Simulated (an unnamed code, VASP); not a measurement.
**One calculation of SiHC, two programs**

Contents of INCAR:

```
SYSTEM = SiHC
ALGO = Normal
EDIFF = 1E-6
EDIFFG = -0.04
ENCUT = 600
GGA = PE
IBRION = 2
ISIF = 3
ISMEAR = 0
LASPH = .True.
LCHARG = .False.
LREAL = .False.
LWAVE = .False.
NELM = 80
NSW = 90
PREC = Accurate
SIGMA = 0.1
```

The input KPOINTS:

```
k-points
0
Gamma
  6 6 6
  0 0 0
```

Contents of POSCAR:

```
SiHC
1.0
    3.4028226600      0.0000000000      0.0000000000
   -1.7014113300      2.9469308700      0.0000000000
    0.0000000000      0.0000000000      3.3786753400
Si H C
1 1 1
Direct
    0.6666666700      0.3333333300      0.5000000000
    0.3333333300      0.6666666700      0.0000000000
    0.0000000000      0.0000000000      0.0000000000
```

Input for the unnamed code:

```yaml
crystal:
  lattice:
    - [3.40282266, 0.0, 0.0]
    - [-1.70141133, 2.94693087, 0.0]
    - [0.0, 0.0, 3.37867534]
  atoms:
    - { symbol: Si, position: [0.66666667, 0.33333333, 0.5] }
    - { symbol: H, position: [0.33333333, 0.66666667, 0.0] }
    - { symbol: C, position: [0.0, 0.0, 0.0] }
basis:
  ecutwfc: 420
kpoints:
  mp_grid: { grid: [6, 6, 6] }
hamiltonian:
  xc: pbe
scf:
  occupations: { method: gaussian, width: 0.1 }
  lower_state_search: "off"
output:
  forces: true
  stress: true
  eigenvalues: true
relax:
  adjacent_minimum: "off"
  f_tol: 0.04
  max_steps: 70
  cell: { stress_tol: 0.4 }
```

Change from the starting cell: species swapped into the NdNiAs type (P-6m2, No. 187).

Alike in both runs: task relaxation of cell and atoms; functional PBE; k mesh 6 × 6 × 6; occupations gaussian, width 0.1 eV; no spin polarisation.

|  | VASP | unnamed code |
| --- | --- | --- |
| version | VASP 6.6.1 | unnamed code |
| potentials or method | VASP PAW PBE potentials, release 64 (Si, H, C) | scalar-relativistic, plane waves, PAW |
| plane-wave cutoff (eV) | 600 | 420 |
| valence electrons in the cell | 9 | 9 |

VASP gave:

```
gap on the k mesh at the Fermi level, each at its own relaxed structure (eV) : none
relaxed volume (Å³/atom)                                                     : 6.96
relaxed cell length with the largest relative difference (Å)                 : 2.816
energy change over the relaxation (meV/atom)                                 : -557
```

**Question.** Estimate the unnamed code's values.

**Answer.** gap on the k mesh at the Fermi level, each at its own relaxed structure (eV): none; relaxed volume (Å³/atom): 6.93; relaxed cell length with the largest relative difference (Å): 2.812; energy change over the relaxation (meV/atom): -557.

A gap of «none» marks a metal or a gap that the smearing closes.

Caveats: the volume moved by over 15 % (VASP).

Cost of the runs:

|  | unnamed code | VASP |
| --- | --- | --- |
| wall time | 12 s | not given |
| run on | 1 thread | 1 core |
| processor | Intel Xeon at 2.7 GHz | Intel Xeon Platinum 8488C (Sapphire Rapids) |
| launch command | `dft run input.yaml --threads 1 --pin off --max-ram 2560MiB --backend cpu --events-out ev --progress --plain --runs-dir out` | `mpirun -np 1 vasp_std > vasp.out` |

Each run was timed once on a shared host, so it is rough. The unnamed code's time covers its whole relaxation, of 8 steps. The unnamed code was a development build.
